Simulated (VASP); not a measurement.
A run of VASP 6.6.1 is set up as follows.

File INCAR:

```
ALGO = Normal ; DIPOL = 0.5 0.5 0.500
EDIFF = 1E-6 ; ENCUT = 520
GGA = CA ; IDIPOL = 3
ISIF = 2 ; ISMEAR = 0
LASPH = True ; LCHARG = False
LDIPOL = True ; LREAL = False
LWAVE = False ; NBANDS = 11
NELM = 80 ; PREC = Accurate
SIGMA = 0.02
```

File KPOINTS:

```
k-points
0
Gamma
  12 12 1
```

The input POSCAR:

```
BP
1.0
    3.0020000000      0.0000000000      0.0000000000
   -1.5010000000      2.5998082621      0.0000000000
    0.0000000000      0.0000000000     28.0000000000
B P
1 1
Direct
    0.3333333333      0.6666666667      0.5127500000
    0.6666666667      0.3333333333      0.4872500000
```

Potentials or basis: VASP PAW LDA potentials, release 64 (B, P).

The run is started by

```bash
$ cat potpaw_LDA.64/B/POTCAR potpaw_LDA.64/P/POTCAR > POTCAR
$ mpirun -np 1 vasp_std > vasp.out
```

(1) Predict the band gap on the k mesh.

(2) What does it give for the largest force?

Results:

(1) 0.10 eV, indirect (least direct gap 0.77 eV).

(2) 3.317 eV/Å.

Time and hardware: the LDA single point behind this (2 atoms in its input) took 78 s (wall time) on one MPI rank of Intel Xeon Platinum 8259CL (Skylake/Cascade Lake). The host was shared with other jobs, which can slow a run.
